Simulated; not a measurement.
Structure search: one Zr3PdSe4 candidate

The calculation used DFT PBE, scalar-relativistic, plane waves, PAW. Cutoff 420 eV, Gaussian smearing, Γ-centred meshes. Cell and atoms relax first on a coarse mesh, the cell is then made exact in the group found at 0.06 to 0.08 Å, and last on a converged mesh; the steps can't lower the symmetry of their start. No spin polarisation.

This trial cell of Zr3PdSe4 was written down by chemical analogy (P-6m2, No. 187). Its size is a guess.

```
Zr Pd Se
1.0
     7.40000    0.00000    0.00000
    -3.70000    6.40859    0.00000
     0.00000    0.00000    3.59000
Zr Pd Se
3 1 4
Direct
  0.00000 0.50000 0.00000
  0.50000 0.00000 0.00000
  0.50000 0.50000 0.00000
  0.00000 0.00000 0.00000
  0.16667 0.83333 0.50000
  0.16667 0.33333 0.50000
  0.66667 0.33333 0.50000
  0.66667 0.83333 0.50000
```

Energies over the elements count from the elements' standard structures at the same level, with no fitted energy shifts.

Task: Where does the relaxation end?

Result: The symmetry stays P-6m2 (No. 187). The volume per atom shrinks by 4.7 %, from 21.3 to 20.3 Å³. The shortest distance goes from 2.79 Å (Pd–Se and Zr–Se) to 2.72 Å (Zr–Se). Conventional cell: a = 7.163 Å, c = 3.651 Å. Zr is surrounded by 6 Se at 2.72–2.85 Å; Pd has 6 Se at 2.75 Å; Se on a site of symmetry mm2 is surrounded by 4 Zr at 2.72 Å and 2 Pd at 2.75 Å; around Se on a site of symmetry -6m2 lie 6 Zr at 2.85 Å.

```cif
data_structure
_symmetry_space_group_name_H-M 'P-6m2'
_symmetry_Int_Tables_number 187
_cell_length_a 7.1626
_cell_length_b 7.1626
_cell_length_c 3.6513
_cell_angle_alpha 90.000
_cell_angle_beta 90.000
_cell_angle_gamma 120.000
_cell_volume 162.22
loop_
_atom_site_label
_atom_site_type_symbol
_atom_site_symmetry_multiplicity
_atom_site_Wyckoff_symbol
_atom_site_fract_x
_atom_site_fract_y
_atom_site_fract_z
_atom_site_occupancy
Zr1 Zr 3 j 0.01929 0.50964 0.00000 1
Pd1 Pd 1 a 0.00000 0.00000 0.00000 1
Se1 Se 3 k 0.16631 0.83369 0.50000 1
Se2 Se 1 f 0.66667 0.33333 0.50000 1
```

Task: Give its energy and gap.

Result:

- Energy over the elements: −1.05 eV/atom
- Gap on the 6×6×8 mesh of the 8-atom cell: 0 eV (a metal)

It lies below the elements, which doesn't yet make it stable against other compounds or structures.

The last run used Gaussian smearing of 0.10 eV. The reference form of Se is held partly by dispersion forces, which this level lacks. A structure relaxed within its symmetry needn't be a true minimum.

Wall time of the runs with 8 atoms in the input, where recorded: PBE single point (2 runs), 45 s each; PBE cell relaxation (2 runs), 24 s to 3 min each. They ran on one thread of Arm Neoverse V2. Launch command: `dft run input.yaml --threads 1 --pin off --max-ram 2560MiB --backend cpu --events-out ev --progress --plain --runs-dir out`. Each time covers all that its run computed. The hosts were shared with other jobs. The program was a development build.
